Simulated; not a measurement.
# Calculated electric field gradients for SF6

The cell is an entry of the Crystallography Open Database (COD), its atoms then relaxed with PBE in this cell.

```yaml
crystal:
  lattice:
    - [6.90140, -4.06960, 0.00000]
    - [6.90140, 4.06960, 0.00000]
    - [-0.46231, 0.00000, 4.72685]
  atoms:
    - { symbol: S, position: [0.66870, 0.66870, 0.58446] }
    - { symbol: S, position: [0.33130, 0.33130, 0.41554] }
    - { symbol: S, position: [0.00000, 0.00000, 0.00000] }
    - { symbol: F, position: [0.86634, 0.58992, 0.76472] }
    - { symbol: F, position: [0.41008, 0.13366, 0.23528] }
    - { symbol: F, position: [0.13366, 0.41008, 0.23528] }
    - { symbol: F, position: [0.58992, 0.86634, 0.76472] }
    - { symbol: F, position: [0.74847, 0.74847, 0.36394] }
    - { symbol: F, position: [0.25153, 0.25153, 0.63606] }
    - { symbol: F, position: [0.06968, 0.06968, 0.28712] }
    - { symbol: F, position: [0.93032, 0.93032, 0.71288] }
    - { symbol: F, position: [0.58889, 0.58889, 0.80493] }
    - { symbol: F, position: [0.41111, 0.41111, 0.19507] }
    - { symbol: F, position: [0.92723, 0.20374, 0.87615] }
    - { symbol: F, position: [0.79626, 0.07277, 0.12385] }
    - { symbol: F, position: [0.07277, 0.79626, 0.12385] }
    - { symbol: F, position: [0.20374, 0.92723, 0.87615] }
    - { symbol: F, position: [0.74771, 0.47098, 0.40450] }
    - { symbol: F, position: [0.52902, 0.25229, 0.59550] }
    - { symbol: F, position: [0.25229, 0.52902, 0.59550] }
    - { symbol: F, position: [0.47098, 0.74771, 0.40450] }
```

Atom numbers follow the list; atoms alike are taken as one site, whose name carries the number of the first.

All values are calculated (DFT, r2SCAN, plane waves and PAW, scalar-relativistic, 500 eV cutoff, Γ-centred 4×4×5 k-points, Fermi–Dirac smearing 0.01 eV), not measured.

C_Q = eQV_zz/h, which is 24.18 MHz for Q = 1 b and V_zz = 10²¹ V/m²; η = (V_xx − V_yy)/V_zz.

33S: I = 3/2, Q = -69.40 mb. Quadrupole moments are those of Pyykkö's year-2017 table.

Problem. Which values are expected at the nuclei?

Solution. 

| site | atoms (order as listed) | first shell | V_xx, V_yy, V_zz (10²¹ V/m²) | η | C_Q (MHz) |
| --- | --- | --- | --- | --- | --- |
| S1 | 1, 2 | 6 F at 1.59 Å | 0.00, 0.00, 0.00 | – | ≈0 |
| S3 | 3 | 6 F at 1.59 Å | -0.003, -0.004, 0.007 | 0.12 | -0.012 |
| F4 | 4, 5, 6, 7, 14, 15, … | 1 S at 1.59 Å | -14.65, -14.71, 29.4 | 0.00 | – |
| F8 | 8, 9, 12, 13, 18, 19, … | 1 S at 1.59 Å | -14.67, -14.74, 29.4 | 0.00 | – |
| F10 | 10, 11 | 1 S at 1.59 Å | -14.66, -14.67, 29.3 | 0.00 | – |

At F4, F8 and F10 V_zz points along its bond to S (within 1°) in each case.

F has no stable isotope with a ground-state quadrupole moment in the table, so no C_Q is given.

The largest force is 0.7 eV/Å, so the atoms aren't at the calculated equilibrium and relaxing them would move these values.

Run time: the run behind this (21 atoms in its input) took 62 s (wall time) on 4 threads of Arm Neoverse N1, with a peak memory of 1.7 GiB. Launch command: `dft run input.yaml --threads 4 --pin off --max-ram 8192MiB --backend cpu --events-out ev --progress --plain --runs-dir out`. The host was shared, and the program was a development build.
